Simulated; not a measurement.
**What strain does to Ca2TeS (ordering on rocksalt)**

Ca2TeS as one 4-atom ordering (R-3m) on the rocksalt lattice, relaxed with r2SCAN in a plane-wave code. Space group R-3m (No. 166), trigonal; a = 4.257 Å, c = 21.042 Å in the conventional setting, 27.52 Å³ an atom. S has 6 Ca at 2.92 Å; Te has 6 Ca at 3.12 Å; Ca has 3 S at 2.92 Å and 3 Te at 3.12 Å.

The axes x, y and z are those of this cell:
```xyz
4
Lattice="2.1284 1.2288 7.0139 -2.1284 1.2288 7.0139 0.0000 -2.4577 7.0139" Properties=species:S:1:pos:R:3 pbc="T T T"
S     2.1284    1.2288    7.0139
Te    0.0000    0.0000   10.5209
Ca    0.0000    0.0000    5.4356
Ca    0.0000    0.0000   15.6061
```

Unstrained: With PBE the valence top lies at Γ and the conduction bottom at F, 1.388 eV higher; the smallest vertical gap, at F, is 2.268 eV. The r2SCAN gap is indirect, 1.764 eV (Γ to F), below the direct gap of 2.659 eV at F. Meshes: PBE 8×8×8, r2SCAN 8×8×8. Strains are changes of length per length. After each strain the atoms were relaxed again with r2SCAN within the symmetry that the strain leaves, so tilts or polar shifts that break it weren't tested; points keep the names that they have in the unstrained zone. No spin polarisation. The prototype was imposed, so other structures may be more stable.

Changes of the least gap in eV (an overlap counts as a negative gap):
```tsv
strain	volume change (%)	space group	PBE	r2SCAN	energy rise, r2SCAN (meV/atom)
biaxial -3.97 % in x and y, z held	-7.8	R-3m	-0.420	-0.440	33.9
```

Biaxial -3.97 % in x and y, z held. r2SCAN: the gap goes from 1.764 to 1.324 eV (-0.440 eV); with r2SCAN the top three valence levels at Γ, grouped 2+1 from the top over 656 meV, become 2+1 over 1059 meV. Stress change with r2SCAN, compression positive: xx +5.43, yy +5.43, zz +3.05 GPa.

No spin-orbit coupling is included; it can move band edges with weight on the heavy atoms by tenths of an eV.

The splittings at Γ are without spin-orbit coupling, which regroups them where it is of like size or larger.

Wall times with 4 atoms in the input: PBE single point, 14 s on 4 threads; PBE band structure, 32 s on 2 threads; r2SCAN single point (2 runs), 26 to 45 s each on 2 to 4 threads; PBE relaxation, 42 s on 2 threads; r2SCAN relaxation, 97 s on 2 threads. The processor wasn't recorded. The times give a sense of scale, and aren't a controlled comparison. The program was a development build.
